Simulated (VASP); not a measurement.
Runs of VASP 6.6.1 on LuH3. All rows change the cell; the cell of one of them follows. Symmetry: Pm-3m, No. 221, cubic system. Conventional cell: a = 3.221 Å, b = 3.221 Å, c = 3.221 Å, α = 90.00°, β = 90.00°, γ = 90.00°. Lu (site symmetry m-3m) has 12 H at 2.28 Å as nearest neighbours. Around H (site symmetry 4/mmm) lie 4 Lu at 2.28 Å and 8 H at 2.28 Å. The cell was built by a generator and needn't be a form met in nature.

| task | cell | k mesh | cutoff (eV) | k mesh for the DOS | occupations for the DOS | gap on the mesh (eV) | pressure (GPa) | relaxed volume (Å³/atom) |
| --- | --- | --- | --- | --- | --- | --- | --- | --- |
| relaxation of cell and atoms | relaxed from: species swapped into the SnPd3 type (P4/mmm, No. 123) | 8 × 8 × 8 | 600 | - | - | none | 0.1 | 8.37 |
| relaxation of cell and atoms | relaxed from: species swapped into the SnPd3 type (P4/mmm, No. 123) | 12 × 12 × 12 | 600 | - | - | none | 0.0 | 8.37 |
| single point | species swapped into the SnPd3 type (P4/mmm, No. 123) | 12 × 12 × 12 | 520 | - | - | none | 0.3 | - |
| single point | species swapped into the SnPd3 type (P4/mmm, No. 123) | 8 × 8 × 8 | 520 | - | - | none | (a) | - |

Alike in all rows: level PBE; potentials or basis VASP PAW PBE potentials, release 64 (Lu, H); no spin polarisation; smearing gaussian 0.02 eV.

Q: Fill in the values left out.

A: (a) 0.2.

A k mesh can miss the band edges, and the runs leave out spin-orbit coupling on Lu.

A gap of «none» marks a metal or a gap under the smearing width.

Wall-clock times with 4 atoms in the input: PBE single point (2 runs), 27 to 28 s each; PBE cell relaxation (2 runs), 37 to 70 s each. They ran on one MPI rank of Intel Xeon Platinum 8488C (Sapphire Rapids). Launch command: `mpirun -np 1 vasp_std > vasp.out`. The times give a sense of scale, and aren't a controlled comparison. The hosts were shared with other jobs, which can slow a run.
